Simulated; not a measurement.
(10−10) slab of wurtzite ZnSe, 11.5 Å thick as cut, bare faces

Computed with DFT, PBEsol, PAW, plane waves.

Command:

```sh
dft run in.yaml --threads 8 --pin off --max-ram 118750MiB --runs-dir r --events-out ev --progress --plain --backend cuda --devices 0, --max-vram 170GiB
```

The input less its lattice and atoms:

```yaml
kpoints:
  mp_grid: { grid: [4, 6, 1] }
hamiltonian:
  xc: pbesol
scf:
  occupations: { method: fermi_dirac, width: 0.01 }
relax:
  f_tol: 0.03
  max_steps: 80
  escape_saddle: false
  adjacent_minimum: "off"
output:
  forces: true
  eigenvalues: true
  populations: true
```

Start:

```xyz
16
Lattice="0.0000 0.0000 6.5320 3.9766 0.0000 0.0000 0.0000 24.4795 0.0000" Properties=species:S:1:pos:R:3 pbc="T T T"
Zn    3.9690    7.6292    0.0241
Zn    2.0031   11.0820    0.0270
Zn    3.9461   14.5130    6.4980
Zn    1.9902   17.9260    0.0079
Zn    1.9827    6.4664    3.2999
Zn    3.9581    9.9582    3.2651
Zn    1.9953   13.3979    3.2861
Zn    3.9683   16.8616    3.2298
Se    0.0057    7.6510    2.4418
Se    1.9486   11.0878    2.4574
Se    0.0277   14.5350    2.4604
Se    2.0232   18.0031    2.4641
Se    2.0254    6.5396    5.7253
Se    3.9690    9.9171    5.6938
Se    1.9990   13.3992    5.7179
Se    3.9244   16.8139    5.7241
```

Steps:

```json
{"step": "start", "energy less the first (eV)": "0.000", "largest force component (eV/Å)": "1.325"}
{"step": "1", "energy less the first (eV)": "-0.700", "largest force component (eV/Å)": "0.839"}
{"step": "2", "energy less the first (eV)": "-1.047", "largest force component (eV/Å)": "0.438"}
{"step": "3", "energy less the first (eV)": "-1.166", "largest force component (eV/Å)": "0.116"}
{"step": "4", "energy less the first (eV)": "-1.184", "largest force component (eV/Å)": "0.015"}
```

A structure on the way, about -1.05 eV from the start:

```xyz
16
Lattice="0.0000 0.0000 6.5320 3.9766 0.0000 0.0000 0.0000 24.4795 0.0000" Properties=species:S:1:pos:R:3 pbc="T T T"
Zn    0.0039    7.5883    6.4172
Zn    1.9926   11.0849    6.5291
Zn    3.9638   14.5394    6.5311
Zn    1.9777   17.6332    0.2176
Zn    1.9883    6.8112    3.4812
Zn    3.9613    9.9323    3.2768
Zn    1.9984   13.3911    3.2592
Zn    3.9756   16.8961    3.1198
Se    0.0000    7.6011    2.3795
Se    1.9740   11.0715    2.4451
Se    0.0096   14.5341    2.4367
Se    1.9911   18.1295    2.4840
Se    1.9965    6.3633    5.7642
Se    0.0020    9.9417    5.7071
Se    1.9828   13.3997    5.7065
Se    3.9650   16.8634    5.6317
```

End:

```xyz
16
Lattice="0.0000 0.0000 6.5320 3.9766 0.0000 0.0000 0.0000 24.4795 0.0000" Properties=species:S:1:pos:R:3 pbc="T T T"
Zn    3.9764    7.5500    6.3956
Zn    1.9858   11.0621    6.4856
Zn    3.9736   14.5031    6.4951
Zn    1.9863   17.3999    0.3303
Zn    1.9869    7.0717    3.6017
Zn    3.9733    9.9698    3.2311
Zn    1.9869   13.4109    3.2189
Zn    3.9753   16.9233    3.1244
Se    3.9752    7.6512    2.3868
Se    1.9851   11.1070    2.4010
Se    3.9751   14.5631    2.4095
Se    1.9871   18.1684    2.5217
Se    1.9879    6.3048    5.7936
Se    3.9742    9.9094    5.6775
Se    1.9853   13.3656    5.6661
Se    3.9746   16.8206    5.6478
```

The calculation finished and met its thresholds.

Time: 7.4 s of wall time on one NVIDIA GB200 with 8 processor threads, on a host shared with other runs; peak host memory 2 GiB.

**Question.** How much energy did the relaxation gain, and which atom moved most?

**Answer.** 1.18 eV in 4 steps, from a start with small random displacements; atom 5 (Zn) moved 0.68 Å, the median atom 0.07 Å (drift of the whole cell removed).
